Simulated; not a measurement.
## Two states of YFe5

```yaml
crystal:
  lattice:
    - [4.88183, 0.00000, 0.00000]
    - [2.41194, 4.19391, 0.00000]
    - [0.00000, 0.00000, 19.11040]
  atoms:
    - { symbol: Fe, position: [0.47648, 0.46332, 0.45212] }
    - { symbol: Fe, position: [0.45809, 0.02100, 0.44939] }
    - { symbol: Fe, position: [0.95720, 0.54144, 0.44478] }
    - { symbol: Y, position: [0.98379, 0.04236, 0.55514] }
    - { symbol: Fe, position: [0.29143, 0.39427, 0.55269] }
    - { symbol: Fe, position: [0.67851, 0.63326, 0.55522] }
```

Single point with r2SCAN, with U_eff = 2.66 eV on Fe d (all-electron-ortho-atomic projectors), dipole correction along c. Cutoff 500 eV, PAW datasets, 4×4×1 Γ-centred k mesh, fermi-dirac filling (width 0.0679 eV).

State A: Fe1 up, Fe2 down, Fe3 up, Fe5 down, Fe6 up (collinear spin). State B: Fe1 up, Fe2 up, Fe3 up, Fe5 up, Fe6 up (collinear spin).

Q: Which state is lower, and how do they differ?

A: State B is lower by 77.5 meV an atom at zero smearing; in free energy at this smearing B lies -78.1 meV an atom from A.

```csv
state,free energy (meV/atom),largest moment in a small sphere (μB),net moment (μB/cell),gap on mesh (eV),pressure (GPa),largest force (eV/Å)
A,78.1,2.86,3.25,metal,4.4,4.03
B,0.0,2.90,14.28,metal,3.8,3.47
```

Origin: a slab in vacuum, so it need not be a known compound. Caveats: the exchange-correlation potential is rough where the density is thin; the k mesh is coarse if the cell is a metal; atoms or cell far from equilibrium; stress is the mean over slab and vacuum.

Run times: of two timed runs behind this (inputs of 6 atoms), the shorter took 5.8 min of wall time and the longer 15 min, on one thread (processor not recorded). The program was a development build.
